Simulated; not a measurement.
## Is this structure of ZnSiH stable?

Atoms and cell were relaxed at zero pressure (4.9 % in volume from the start). The relaxed cell:

```xyz
6
Lattice="3.9730 0.0000 0.0000 -1.9865 3.4407 0.0000 0.0000 0.0000 5.2550" Properties=species:S:1:pos:R:3 pbc="T T T"
Zn    0.0000    0.0000    2.6275
H     1.9865    1.1469    1.3139
H     1.9865    1.1469    3.9411
Zn    0.0000    0.0000    0.0000
Si    0.0000    2.2938    1.3138
Si    0.0000    2.2938    3.9412
```

Space group P-6m2 (No. 187); conventional cell a = 3.973 Å, b = 3.973 Å, c = 2.627 Å, α = 90.00°, β = 90.00°, γ = 120.00°.

Method: PBE, PAW datasets, plane waves to 420 eV, 6×6×4 Γ-centred mesh, fermi-dirac occupations of width 0.013 eV. Spin: none; no U, no spin-orbit coupling.

Task: What is its formation energy?

Result: 0.586 eV an atom at 0 K against the elements' lowest computed crystals and the free molecules of gases, with no empirical correction.

Task: Does it lie on the convex hull?

Result: Against the table of rival phases, relaxed alike, its height over the hull falls in the band over 100 meV an atom.

The start was: a known structure type with other elements put in, at an estimated volume. An invented cell need not be a known compound.

Caveats: differences under 20 meV an atom lie within the error of meshes and cutoff; the relaxation keeps the start's symmetry, so a distorted cell may lie lower; the k mesh is coarse if the cell is a metal; zero-point energy is left out, some tens of meV an atom in hydrides, and rivals outside our set may lie lower.

The run behind this (6 atoms in its input) took 53 s of wall time on 2 threads of Arm Neoverse V1, with a peak memory of 0.34 GiB. Command: `dft run input.yaml --threads 2 --pin off --max-ram 2560MiB --backend cpu --events-out ev --progress --plain --runs-dir out`. The host was shared, so the time is rough. The program was a development build.
